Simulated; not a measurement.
The elements of this relaxed trial crystal are hidden behind letters.

```
lattice vectors (Å)
   1.6960    0.9792    5.5766
  -1.6960    0.9792    5.5766
   0.0000   -1.9584    5.5766
fractional positions
X 0.9996 0.9996 0.9996
Z 0.4990 0.4990 0.4990
Q 0.3829 0.3829 0.3829
Q 0.8685 0.8685 0.8685
```

Level of theory: DFT PBE, scalar-relativistic, plane waves, PAW. Settings of the last relaxation (4-atom cell): 420 eV, 12×12×12 k points, Gaussian smearing of 0.01 eV, no spin polarisation.

```
Space group                                 : R3m (No. 160)
Conventional cell                           : a = 3.392 Å, c = 16.730 Å
Volume per atom                             : 13.89 Å³
Density                                     : 6.35 g/cm³
Formation energy                            : −0.082 eV/atom
Gap on the 12×12×12 mesh of the 4-atom cell : 0.11 eV
```

Energies are uncorrected and count from the elements' standard states at the same level.

Task: X is a p-block element of period 5, Z is a p-block element of period 4 and Q is a p-block element of period 2. Which elements are they?

Result: X = In, Z = Ga, Q = N, so the formula is InGaN2. Density times volume gives a mean mass of 6.35 × 13.89/1.6605 = 53.1 u per atom, and this set has 53.1 u. In has 4 N at 2.13–2.19 Å; Ga has 4 N at 1.94–2.05 Å; around N on its first site lie 1 Ga at 1.94 Å and 3 In at 2.13 Å; 1 more site not described. Other sets within the hints have nearly the same mass, so mass alone doesn't settle it; this one was computed.

Kohn–Sham gaps at this level usually fall short of measured ones. A later test with randomly moved atoms came back to the same energy, though modes that don't fit the test's cell weren't probed. Another cell of InGaN2 relaxed alike, in P-4m2, lies 26 meV/atom lower, so this cell isn't the stable form at this level.

Wall time of the runs with 4 atoms in the input, where recorded: PBE single point (2 runs), 4.9 to 20 s each; PBE cell relaxation (3 runs), 41 to 93 s each. They ran on one thread of Arm Neoverse V1. Launch command: `dft run input.yaml --threads 1 --pin off --max-ram 2560MiB --backend cpu --events-out ev --progress --plain --runs-dir out`. The times give a sense of scale, and aren't a controlled comparison. The hosts were shared, and the program was a development build.
